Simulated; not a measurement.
**ScF (R-3m) at 2 levels of theory**

One geometry, relaxed with PBE; plane waves with PAW potentials, scalar-relativistic. Collinear spin in the rows PBE; the others have none, so their zero moments are imposed. Gaps are the least over mesh and band path; pressure is positive in compression.

```cif
data_structure
_symmetry_space_group_name_H-M 'R-3m:H'
_symmetry_Int_Tables_number 166
_cell_length_a 3.2736
_cell_length_b 3.2736
_cell_length_c 22.3794
_cell_angle_alpha 90.000
_cell_angle_beta 90.000
_cell_angle_gamma 120.000
_cell_volume 207.70
loop_
_atom_site_label
_atom_site_type_symbol
_atom_site_symmetry_multiplicity
_atom_site_Wyckoff_symbol
_atom_site_fract_x
_atom_site_fract_y
_atom_site_fract_z
_atom_site_occupancy
Sc1 Sc 6 c 0.00000 0.00000 0.72388 1
F1 F 6 c 0.33333 0.66667 0.77449 1
```

```
level  cutoff (eV)    k mesh  gap (eV)  pressure (GPa)  largest moment (μB)
  PBE          420  12×12×12         0             0.0                 0.29
```

What comes out on the same cell with r2SCAN?

```tsv
level	cutoff (eV)	k mesh	gap (eV)	pressure (GPa)	largest moment (μB)
r2SCAN	500	12×12×12	0	-1.4	0.00
```

The cell holds layers, chains or molecules and no dispersion correction was added, so their binding is poorly described. Spin polarisation was left out for ScF (a zero moment there is imposed), and a magnetic state may lie lower.

The cell was found from a proposed guess, not taken from experiment.

Time and hardware: 4 of the runs behind this (inputs of 4 atoms) took 14 s to 11 min of wall time each, on one thread of Intel Xeon Platinum 8375C (Ice Lake). Among them: r2SCAN single point, 1.9 min; PBE cell relaxation (2 runs), 14 s to 11 min each. This isn't a like-for-like benchmark. The hosts were shared, and the program was a development build.
